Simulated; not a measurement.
AuCu3-type GdNi₃

The computed numbers are results of PBE, scalar-relativistic (collinear spin) in a plane-wave PAW code at 420 eV, 8×8×8 k-mesh, Gaussian smearing of 0.05 eV. The datasets are the program's generated set soft_2.

```
CELL_PARAMETERS angstrom
3.87751 0.00000 0.00000
0.00000 3.87751 0.00000
0.00000 0.00000 3.87751
ATOMIC_POSITIONS crystal
Gd 0.00000 0.00000 0.00000
Ni 0.00000 0.50000 0.50000
Ni 0.50000 0.50000 0.00000
Ni 0.50000 0.00000 0.50000
```

This is a trial structure; measured cells of the compound in the Crystallography Open Database are in space group R-3m.

Magnetic state: ferromagnetic, site spin moments Gd 6.87; Ni 0.13 μB.

The run above is the reference. The same cell was run again with other input settings; several of them aren't fit for production, so the rows show the settings' effect and aren't properties of the material.

```tsv
keys changed	outcome	ΔE (meV/atom)	P (GPa)	gap on the mesh (eV)	cell moment (μB)	largest force component (eV/Å)	SCF iterations	rough core-seconds	new warnings
none (reference)	converged	0.0	0.0	metal	7.36	0.000	–	–	–
basis.ecutwfc: 420 → "200 eV"; scf.eigensolver.kind: "davidson"; kpoints.mp_grid.grid: [8, 8, 8] → [5, 5, 5]	converged	14618.7	13.8	metal	6.85	0.000	15	6	cutoff below recommended
kpoints.mp_grid.grid: [8, 8, 8] → [4, 4, 4]; scf.occupations.method: "gaussian" → "cold"; scf.occupations.width: 0.05 → 0.15	converged	17.0	0.1	metal	7.07	0.000	20	10	–
kpoints.mp_grid.grid: [8, 8, 8] → [5, 5, 5]	converged	-7.7	0.1	metal	7.44	0.000	14	8	–
basis.ecutwfc: 420 → "200 eV"	converged	14551.0	10.3	metal	7.04	0.000	15	12	cutoff below recommended
scf.initial_density.chi_scale: 0.3; scf.lower_state_search: "light"	converged	0.0	0.0	metal	7.36	0.000	14	28	–
```

ΔE is the energy with the smearing extrapolated to zero. It is left out where the change alters the Hamiltonian or the spin treatment. The varied runs start from atomic densities (corrected by the program's trained start where that serves), with the default search for lower states unless a row changes it, while the reference went on from a saved state, so a magnet may end in another state whatever the setting.

Task: What happens with these changes: scf.occupations.width: 0.05 → null; scf.occupations.method: "gaussian" → "tetrahedron"; scf.n_extra_bands: 8?

Result: outcome converged, ΔE (meV/atom) -1.1, P (GPa) -0.1, gap on the mesh (eV) metal, cell moment (μB) 7.32, largest force component (eV/Å) 0.000, SCF iterations 17, rough core-seconds 23, new warnings band table not solved further; moment headroom below auto; tetrahedron derivatives may miss energy slope.

3 further runs (cut off, refused for memory, with changed atoms or starts, or in doubt) are left out.

Of the reference: Without a U the 4f levels of Gd lie too near the Fermi level, so their share of the states there, and what hangs on it, is overstated. For elements this heavy, spin–orbit coupling would shift levels and gaps; it isn't included here. The run wasn't fully tested for a lower electronic state. Site moments are of spin, integrated over atomic spheres.

Hardware used for the timed runs behind this: 2 threads of Arm Neoverse V2. The hosts were shared with other jobs. The program was a development build.
